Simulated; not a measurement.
Computed with an electronic-structure code, DFT PBE, scalar-relativistic, plane waves, PAW. All cells share a 420 eV cutoff and Γ-centred k meshes spaced at most about 0.3 Å⁻¹ (about 0.25 or finer for metals, 2π included). No spin polarisation in the final relaxations.

Temperature and zero-point effects are left out. All come from trial cells, and lower structures may exist.

Question: Order these relaxed structures of Ta₃H by energy, lowest first, with the energy over the lowest of them.
1.

Space group Pm-3m (No. 221). a = 3.997 Å, b = 3.997 Å, c = 3.997 Å, α = 90.00°, β = 90.00°, γ = 90.00°
```tsv
atom	site	symmetry	x	y	z
Ta	3c	4/mm.m	0.0000	0.5000	0.5000
H	1a	m-3m	0.0000	0.0000	0.0000
```

2.

Space group Fm-3m (No. 225). a = 6.360 Å, b = 6.360 Å, c = 6.360 Å, α = 90.00°, β = 90.00°, γ = 90.00°
```csv
atom,site,symmetry,x,y,z
Ta,8c,-43m,0.2500,0.7500,0.7500
Ta,4b,m-3m,0.5000,0.0000,0.0000
H,4a,m-3m,0.0000,0.0000,0.0000
```

3.

Space group P4/mmm (No. 123). a = 2.793 Å, b = 2.793 Å, c = 7.520 Å, α = 90.00°, β = 90.00°, γ = 90.00°
| atom | site | symmetry | x | y | z |
| --- | --- | --- | --- | --- | --- |
| Ta | 2h | 4mm | 0.5000 | 0.5000 | 0.8138 |
| Ta | 1b | 4/mmm | 0.0000 | 0.0000 | 0.5000 |
| H | 1a | 4/mmm | 0.0000 | 0.0000 | 0.0000 |

4.

Space group P6/mmm (No. 191). a = 4.610 Å, b = 4.610 Å, c = 3.365 Å, α = 90.00°, β = 90.00°, γ = 120.00°
| atom | site | symmetry | x | y | z |
| --- | --- | --- | --- | --- | --- |
| Ta | 2c | -6m2 | 0.3333 | 0.6667 | 0.0000 |
| Ta | 1b | 6/mmm | 0.0000 | 0.0000 | 0.5000 |
| H | 1a | 6/mmm | 0.0000 | 0.0000 | 0.0000 |

Answer: 3 (0 meV/atom), 4 (425 meV/atom), 2 (552 meV/atom), 1 (582 meV/atom). Forms: 3 P4/mmm; 4 P6/mmm; 2 BiF3 (D0_3) type, Fm-3m; 1 Cu3Au (L1_2) type, Pm-3m. Counting Ta atoms around H (those within 1.25 times the shortest such distance or 1.15 times the sum of covalent radii, 1.27 where that leaves under three; a plus sign parts nearer from farther groups): cell 3 has H 8; cell 4 has H 2; cell 2 has H 8+6; cell 1 has H 12. Even the lowest lies +0.38 eV/atom against the elements.

These runs have no spin–orbit coupling, which can matter for Ta. With hydrogen, zero-point motion can shift such differences by 10 meV/atom or more. A magnetic state wasn't ruled out in cells without spin, among them P6/mmm. Cells relaxed within their symmetry can be saddle points. Some types were kept out of the candidates beforehand, so the set may lack a known form.

Timing: 4 of the runs behind this (PBE cell relaxation; inputs of 4 atoms) took 23 to 82 s of wall time each, on one thread of Arm Neoverse V1. Launch command: `dft run input.yaml --threads 1 --pin off --max-ram 2560MiB --backend cpu --events-out ev --progress --plain --runs-dir out`. The hosts were shared, so the times are rough. The program was a development build.
